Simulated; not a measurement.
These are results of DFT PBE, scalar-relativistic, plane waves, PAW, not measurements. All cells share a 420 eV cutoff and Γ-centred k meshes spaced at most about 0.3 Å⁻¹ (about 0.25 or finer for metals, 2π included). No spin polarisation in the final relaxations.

Each of these unrelaxed guesses is relaxed in cell and atoms within its symmetry. A guess keeps its type if space group and coordination stay and the shape of the cell changes little (axis ratios within about 15 %, angles within 6°); the volume may change.

1. LiSi2N2

```
Li Si N
1.0
     6.39885    0.00000    0.00000
     0.00000    6.39885    0.00000
     0.00000    0.00000    3.27892
Li Si N
2 4 4
Direct
  0.00000 0.00000 0.00000
  0.50000 0.50000 0.00000
  0.38273 0.88273 0.00000
  0.11727 0.38273 0.00000
  0.61727 0.11727 0.00000
  0.88273 0.61727 0.00000
  0.17838 0.67838 0.50000
  0.32162 0.17838 0.50000
  0.82162 0.32162 0.50000
  0.67838 0.82162 0.50000
```

2. Al3In2N5

```
Al In N
1.0
    -1.74115    1.74115   12.31182
     1.74115   -1.74115   12.31182
     1.74115    1.74115  -12.31182
Al In N
3 2 5
Direct
  0.70000 0.70000 0.00000
  0.30000 0.30000 0.00000
  0.50000 0.50000 0.00000
  0.90000 0.90000 0.00000
  0.10000 0.10000 0.00000
  0.25000 0.75000 0.50000
  0.85000 0.35000 0.50000
  0.45000 0.95000 0.50000
  0.05000 0.55000 0.50000
  0.65000 0.15000 0.50000
```

3. Y2Si2F

```
Y Si F
1.0
     4.16562    0.00000    0.00000
     0.00000    4.16562    0.00000
     0.00000    0.00000    5.65054
Y Si F
2 2 1
Direct
  0.50000 0.50000 0.24000
  0.50000 0.50000 0.76000
  0.00000 0.50000 0.50000
  0.50000 0.00000 0.50000
  0.00000 0.00000 0.00000
```

4. Zn3Cd2Se5

```
Zn Cd Se
1.0
    -2.02036    2.02036   14.28610
     2.02036   -2.02036   14.28610
     2.02036    2.02036  -14.28610
Zn Cd Se
3 2 5
Cartesian
  0.0000 0.0000 25.7150
  0.0000 0.0000 14.2861
  0.0000 0.0000 2.8572
  0.0000 0.0000 20.0005
  0.0000 0.0000 8.5717
  2.0204 0.0000 12.8575
  2.0204 0.0000 1.4286
  0.0000 2.0204 4.2858
  2.0204 0.0000 7.1430
  0.0000 2.0204 10.0003
```

5. La2Hf2O

```
La Hf O
1.0
     3.98992    0.00000    0.00000
    -1.99496    3.45537    0.00000
     0.00000    0.00000    7.09110
La Hf O
2 2 1
Cartesian
  0.0000 2.3036 2.0564
  1.9950 1.1518 5.0347
  0.0000 2.3036 4.3965
  1.9950 1.1518 2.6946
  0.0000 0.0000 0.0000
```

6. Ta2Ru3

```
Ta Ru
1.0
    -1.37563    1.37563    9.72717
     1.37563   -1.37563    9.72717
     1.37563    1.37563   -9.72717
Ta Ru
2 3
Direct
  0.80000 0.80000 0.00000
  0.20000 0.20000 0.00000
  0.60000 0.60000 0.00000
  0.00000 0.00000 0.00000
  0.40000 0.40000 0.00000
```

Question: Which guesses survive the relaxation?

Answer: Guesses 2, 4 and 6 keep their type.

| guess | kept | start group | end group | V start (Å³/atom) | V end | b/a and c/a, end over start | nearest neighbours start | nearest neighbours end |
| --- | --- | --- | --- | --- | --- | --- | --- | --- |
| 1 | no | P4/mbm | P4/mbm | 13.4 | 14.1 | 1.00, 0.83 | Li 12, N 6, Si 1 | Li 14, N 2, Si 2 |
| 2 | yes | I-4m2 | I-4m2 | 14.9 | 12.6 | 1.00, 1.01 | Al 4, In 4, N 4 | Al 4, In 4, N 4 |
| 3 | no | P4/mmm | P4/mmm | 19.6 | 20.9 | 1.00, 1.58 | F 16, Si 4, Y 5 | F 8, Si 8, Y 8 |
| 4 | yes | I-4m2 | I-4m2 | 23.3 | 25.9 | 1.00, 1.01 | Cd 4, Se 4, Zn 4 | Cd 4, Se 4, Zn 4 |
| 5 | no | P-3m1 | P-3m1 | 19.6 | 24.0 | 1.00, 1.84 | Hf 4, La 4, O 12 | Hf 9, La 3, O 6 |
| 6 | yes | I4/mmm | I4/mmm | 14.7 | 15.7 | 1.00, 1.03 | Ru 12, Ta 12 | Ru 12, Ta 12 |

Neighbours count within 15 % of an atom's shortest distance; end groups are read at 0.02 Å (0.05 Å in metals).

Spin–orbit coupling, which can matter for Hf and Ta, is left out. Cells relaxed within their symmetry can be saddle points.

Cost: 6 of the runs behind this (PBE cell relaxation; inputs of 5 to 10 atoms) took 39 s to 2.3 min of wall time each (median 60 s), on 1 to 4 threads of various AMD EPYC and Intel Xeon processors. Launch command of the longest: `dft run input.yaml --threads 4 --pin off --max-ram 8192MiB --backend cpu --events-out ev --progress --plain --runs-dir out`. The hosts were shared, so the times are rough. The program was a development build.
